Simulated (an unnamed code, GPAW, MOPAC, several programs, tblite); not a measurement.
# What each method gives for TiS2 (1T monolayer)

TiS2 (1T monolayer), relaxed with r2SCAN in the unnamed code, was computed with several methods. In-plane lattice: a = 3.425 Å, b = 3.425 Å, γ = 120.0°; thickness between the outer nuclei 2.80 Å. Ti has 6 S at 2.42 Å; S has 3 Ti at 2.42 Å. Spin-unpolarised throughout. Whether this structure exists isn't addressed.

```cif
data_structure
_symmetry_space_group_name_H-M 'P 1'
_symmetry_Int_Tables_number 1
_cell_length_a 3.4255
_cell_length_b 3.4255
_cell_length_c 30.1132
_cell_angle_alpha 90.000
_cell_angle_beta 90.000
_cell_angle_gamma 120.000
_cell_volume 306.01
loop_
_atom_site_label
_atom_site_type_symbol
_atom_site_fract_x
_atom_site_fract_y
_atom_site_fract_z
_atom_site_occupancy
Ti1 Ti 0.00000 0.00000 0.29887 1
S1 S 0.33333 0.66667 0.34540 1
S2 S 0.66667 0.33333 0.25234 1
```
Periodic in the plane only; c spans the vacuum.

Gaps and times are for a single point on this cell. Times are rough, from shared hosts (Arm Neoverse V1), and each method has its own mesh and cell size. PM7 (MOPAC): levels, charges or heat of formation failed a check of plausibility, so no values are given. PM6 (MOPAC), PM7 (MOPAC), GFN1-xTB (tblite), GFN2-xTB (tblite) treat a cluster of cells at its zone centre, which samples few k points: where these miss a band edge, the gap comes out too large for that reason alone. Gaps from k meshes are read at a limited set of points (mesh, symmetry points, PBE's band edges), so each method's own least gap may be somewhat smaller. xTB and the PM methods were fitted mostly to molecules, and can miss a solid's gap by electronvolts. Minimal bases can be far off for gaps. GLLB-SC's gap includes the derivative discontinuity. d marks a direct gap, i an indirect one (no mark: not told apart), a dash a value that wasn't computed or didn't pass its checks.

```json
{"method": "GFN1-xTB (tblite)", "kind": "tight binding", "gap (eV)": "0.29", "atoms computed": "27"}
{"method": "GFN2-xTB (tblite)", "kind": "tight binding", "gap (eV)": "0.36", "atoms computed": "27"}
{"method": "light PBE (260 eV and a coarse mesh)", "kind": "light plane-wave", "gap (eV)": "0.09 i", "atoms computed": "3", "processor time": "2.4 s"}
{"method": "PBE", "kind": "semilocal", "gap (eV)": "0.13 i", "atoms computed": "3", "processor time": "8 s"}
{"method": "PBE/single zeta (GPAW)", "kind": "small basis", "gap (eV)": "0.36 i", "atoms computed": "3"}
{"method": "PM7 (MOPAC)", "kind": "semi-empirical", "gap (eV)": "–", "atoms computed": "27"}
{"method": "r2SCAN", "kind": "semilocal", "gap (eV)": "0.35 i", "atoms computed": "3", "processor time": "25 s"}
{"method": "GLLB-SC (GPAW)", "kind": "model potential", "gap (eV)": "0.66", "atoms computed": "3"}
{"method": "PM6 (MOPAC)", "kind": "semi-empirical", "gap (eV)": "3.31", "atoms computed": "27"}
```

Against r2SCAN (0.35 eV) and with closed or daggered gaps left aside, the nearest gap at the points sampled is that of GFN2-xTB (tblite) (+0.01 eV) and the farthest that of PM6 (MOPAC) (+2.96 eV). r2SCAN is only a yardstick of convenience: semilocal gaps usually lie below measured ones, which GLLB-SC and hybrids aim to mend.
